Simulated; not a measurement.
# KI: a single-point run

Aim: a sound single-point run of KI. The structure is shown as the input types it. The cell is built on a prototype (zincblende) and needn't be the phase found in nature.

Program: an electronic-structure code. Level of theory: density functional or hybrid calculation with the settings of its input, plane waves (as first typed). These are calculated values, not measurements.

4 further runs of the same task are left out: 1 for a known fault of the program, 3 that didn't finish.

## (1) The system as given

It takes space group F-43m (No. 216, cubic). The conventional cell has a = 7.932 Å, b = 7.932 Å, c = 7.932 Å, α = 90.00°, β = 90.00°, γ = 90.00°. K (site symmetry -43m) is surrounded by 4 I at 3.43 Å. I (site symmetry -43m) is surrounded by 4 K at 3.43 Å.

As a file:

```cif
data_structure
_symmetry_space_group_name_H-M 'F-43m'
_symmetry_Int_Tables_number 216
_cell_length_a 7.9318
_cell_length_b 7.9318
_cell_length_c 7.9318
_cell_angle_alpha 90.000
_cell_angle_beta 90.000
_cell_angle_gamma 90.000
_cell_volume 499.01
loop_
_atom_site_label
_atom_site_type_symbol
_atom_site_symmetry_multiplicity
_atom_site_Wyckoff_symbol
_atom_site_fract_x
_atom_site_fract_y
_atom_site_fract_z
_atom_site_occupancy
K1 K 4 a 0.00000 0.00000 0.00000 1
I1 I 4 d 0.25000 0.25000 0.75000 1
```

## (2) Input and run

input.yaml

```yaml
crystal:
  lattice:
    - [0.0, 3.96589425, 3.96589425]
    - [3.96589425, 0.0, 3.96589425]
    - [3.96589425, 3.96589425, 0.0]
  atoms:
    - { symbol: K, position: [0.0, 0.0, 0.0] }
    - { symbol: I, position: [0.25, 0.25, 0.25] }
kpoints:
  mp_grid: { grid: [2, 4, 6] }
hamiltonian:
  xc: hse06
scf:
  occupations: { method: fixed }
  n_extra_bands: 4
output:
  forces: true
  stress: true
  eigenvalues: true
```

Command:

```sh
> dft run input.yaml --threads 4 --pin off --max-ram 3686MiB --backend cpu --events-out ev --progress --plain --runs-dir out
```

**Question.** How will this run end, and is anything wrong with its input?

This run ends as converged, with warnings (stress exchange threshold loose, stress scf threshold loose, symmetry narrowed by mesh). Its log warns: «crystal.symmetry: narrowed to the stabiliser of the k-point mesh — unitary ops 24 → 2; excluded 22 operations that carry a point of the 2×4×6 mesh (shift [0, 0 ...»

The suspect setting: kpoints.mp_grid.grid is [2, 4, 6]. The mesh has lower symmetry than the crystal, so equivalent directions are sampled differently.

The test: set kpoints.mp_grid.grid to [4, 4, 4].

Cost: of two timed runs behind this (inputs of 2 atoms), the shorter took 15 s of wall time and the longer 38 s, on 4 threads (processor not recorded). Among them: HSE06 single point, 15 s. The program was a development build.
